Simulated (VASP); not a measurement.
MgO: single point with PBE+D3(BJ)

MgO, a slab with vacuum:

```
Mg O
1.0
     3.29452    0.00000    0.00000
    -1.64726    2.85314    0.00000
     0.00000    0.00000   28.00000
Mg O
1 1
Direct
  0.33333 0.66667 0.50000
  0.66667 0.33333 0.50000
```

The cell was built by a generator and needn't be a form met in nature.

* Program: VASP 6.6.1
* Task: single point
* Functional: PBE
* Dispersion: D3(BJ)
* Potentials or basis: VASP PAW PBE potentials, release 64 (Mg, O)
* Cutoff: 520 eV
* k mesh: 9 × 9 × 1
* Occupations: gaussian, width 0.02 eV
* Spin: no spin polarisation

The band gap on the k mesh is 3.38 eV, indirect (least direct gap 3.71 eV) and the dispersion energy per atom is -0.080 eV.

Levels at points of the mesh, in eV from the valence-band top:
```
           k point  band 1  band 2  band 3  band 4  band 5  band 6  band 7  band 8  band 9
(0.00, 0.00, 0.00)  -15.35   -0.96   -0.33   -0.33    3.38    5.02    5.54    5.88    5.93
```

It took 95 s on 1 thread of Intel(R) Xeon(R) Platinum 8259CL CPU @ 2.50GHz (Skylake/Cascade Lake), on a shared host, peak memory 0.42 GiB.

As with any semilocal functional, this PBE gap is likely too small.
